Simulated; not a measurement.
Method: DFT PBE, scalar-relativistic, plane waves, PAW. All cells share a 420 eV cutoff and Γ-centred k meshes spaced about 0.3 Å⁻¹ or finer (0.25 for metals, 2π included). Collinear spin where magnetic atoms keep a moment.

All energies are static (0 K, no zero-point motion).

Two relaxed structures of Na₂Fe₂S₃:

A. (ferromagnetic moments up to 3.1 μB)

```cif
data_structure
_symmetry_space_group_name_H-M 'P4mm'
_symmetry_Int_Tables_number 99
_cell_length_a 4.3602
_cell_length_b 4.3602
_cell_length_c 6.7537
_cell_angle_alpha 90.000
_cell_angle_beta 90.000
_cell_angle_gamma 90.000
_cell_volume 128.40
loop_
_atom_site_label
_atom_site_type_symbol
_atom_site_symmetry_multiplicity
_atom_site_Wyckoff_symbol
_atom_site_fract_x
_atom_site_fract_y
_atom_site_fract_z
_atom_site_occupancy
Na1 Na 2 c 0.50000 0.00000 0.91954 1
Fe1 Fe 2 c 0.50000 0.00000 0.43739 1
S1 S 1 b 0.50000 0.50000 0.65575 1
S2 S 1 a 0.00000 0.00000 0.56569 1
S3 S 1 b 0.50000 0.50000 0.20326 1
```

B. (ferromagnetic moments up to 3.2 μB)

```cif
data_structure
_symmetry_space_group_name_H-M 'I4/mmm'
_symmetry_Int_Tables_number 139
_cell_length_a 5.0178
_cell_length_b 5.0178
_cell_length_c 11.3829
_cell_angle_alpha 90.000
_cell_angle_beta 90.000
_cell_angle_gamma 90.000
_cell_volume 286.61
loop_
_atom_site_label
_atom_site_type_symbol
_atom_site_symmetry_multiplicity
_atom_site_Wyckoff_symbol
_atom_site_fract_x
_atom_site_fract_y
_atom_site_fract_z
_atom_site_occupancy
Na1 Na 4 c 0.00000 0.50000 0.00000 1
Fe1 Fe 4 e 0.50000 0.50000 0.20209 1
S1 S 2 b 0.50000 0.50000 0.00000 1
S2 S 4 d 0.00000 0.50000 0.25000 1
```

Problem. Which would you expect to be lower, and how large is the difference?

Solution. B is lower, by 69 meV/atom. A has space group P4mm (No. 99), 18.3 Å³/atom and no gap on its mesh; B has space group I4/mmm (No. 139), 20.5 Å³/atom and no gap. Counting S atoms around Fe and Na (those within 1.25 times the shortest such distance or 1.15 times the sum of covalent radii; a plus sign parts nearer from farther groups), A has Na 4+2, Fe 2+4 and B has Na 2+2, Fe 1+4. The lower one is the more open, so pressure narrows the difference. Both come from trial cells of a structure search, whose lowest cell (P-3m1, 18.2 Å³/atom) lies 26 meV/atom below the lower of the two.

No Hubbard U is applied to the 3d shell of Fe. Another magnetic order may lie lower. Cells relaxed within their symmetry can be saddle points. Some types were kept out of the candidates beforehand, so the set may lack a known form.

Timing: 3 of the runs behind this (PBE cell relaxation; inputs of 7 atoms) needed 4.4 to 14 min of wall time each, on one thread of Arm Neoverse V1. Launch command: `dft run input.yaml --threads 1 --pin off --max-ram 2560MiB --backend cpu --events-out ev --progress --plain --runs-dir out`. The hosts were shared with other jobs. The program was a development build.
